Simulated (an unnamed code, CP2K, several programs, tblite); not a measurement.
Energy against volume for an ordered 4-atom cell of MgGeSb2 on the zincblende lattice (R3m), at fixed shape and fractional coordinates, computed by several methods (PBE and r2SCAN, where shown, with plane waves in the unnamed code); the cell shown is that of r2SCAN. With free coordinates or axes held, a curve is too stiff, and on another method's shape its minimum isn't the method's own volume. Space group R3m (No. 160), trigonal; a = 4.474 Å, c = 22.114 Å in the conventional setting, 31.94 Å³ an atom. Mg has 4 Sb at 2.71–2.90 Å; Ge has 4 Sb at 2.59–2.79 Å; Sb has 1 Ge at 2.59 Å and 3 Mg at 2.71 Å; Sb has 3 Ge at 2.79 Å and 1 Mg at 2.90 Å. The structure was generated, not taken from experiment, and needn't be the ground state; spin polarisation is off. Energies count from each curve's lowest point; fits are third-order Birch-Murnaghan.

```cif
data_structure
_symmetry_space_group_name_H-M 'P 1'
_symmetry_Int_Tables_number 1
_cell_length_a 7.8107
_cell_length_b 7.8107
_cell_length_c 7.8107
_cell_angle_alpha 33.283
_cell_angle_beta 33.283
_cell_angle_gamma 33.283
_cell_volume 127.76
loop_
_atom_site_label
_atom_site_type_symbol
_atom_site_fract_x
_atom_site_fract_y
_atom_site_fract_z
_atom_site_occupancy
Mg1 Mg 0.00585 0.00585 0.00585 1
Ge1 Ge 0.49325 0.49325 0.49325 1
Sb1 Sb 0.37635 0.37635 0.37635 1
Sb2 Sb 0.87455 0.87455 0.87455 1
```

PBE/DZVP (CP2K), on the shape of the cell shown:
```
V (Å³/atom)  E (meV/atom)
     28.108        137.89
     30.024         45.02
     31.940          0.00
     33.857         10.74
     35.773         23.50
```
The points scatter about the fit by more than 0.3 meV an atom, so no fit is quoted.

PBE/SZV (CP2K), on the shape of the cell shown:

| V (Å³/atom) | E (meV/atom) |
| --- | --- |
| 28.108 | 108.20 |
| 30.024 | 30.29 |
| 31.940 | 0.00 |
| 33.857 | 24.42 |
| 35.773 | 51.55 |

The points scatter about the fit by more than 0.3 meV an atom, so no fit is quoted.

light PBE (260 eV and a coarse mesh), on the shape of the cell shown:
```csv
V (Å³/atom),E (meV/atom)
29.385,62.71
30.663,24.30
31.940,0.00
33.218,3.10
34.496,11.66
35.773,16.96
```
The points scatter about the fit by more than 0.3 meV an atom, since at so low a cutoff the number of plane waves jumps with the volume, so no fit is quoted.

PBE, on the shape of its own relaxed cell:
```tsv
V (Å³/atom)	E (meV/atom)
30.938	15.33
31.925	3.66
32.912	0.00
33.900	3.18
34.887	12.24
```
V₀ = 32.92 Å³ an atom and B₀ = 37 GPa.

GFN1-xTB (tblite), on the shape of the cell shown, as a cluster of 108 atoms at the zone centre:
```
V (Å³/atom)  E (meV/atom)
     28.108          0.00
     30.024          2.31
     31.940         44.90
     33.857        113.82
     35.773        200.01
```
V₀ = 28.94 Å³ an atom and B₀ = 63 GPa. The lowest point lies at an end of the range, so the fit is barely bracketed.

Wall times, where recorded: PBE single point in the unnamed code (11 runs, 4 atoms), 1.7 to 7.2 s each on 2 threads. They ran on Arm Neoverse V1. Each time covers all that its run computed. The hosts were shared with other jobs. The unnamed code was a development build.
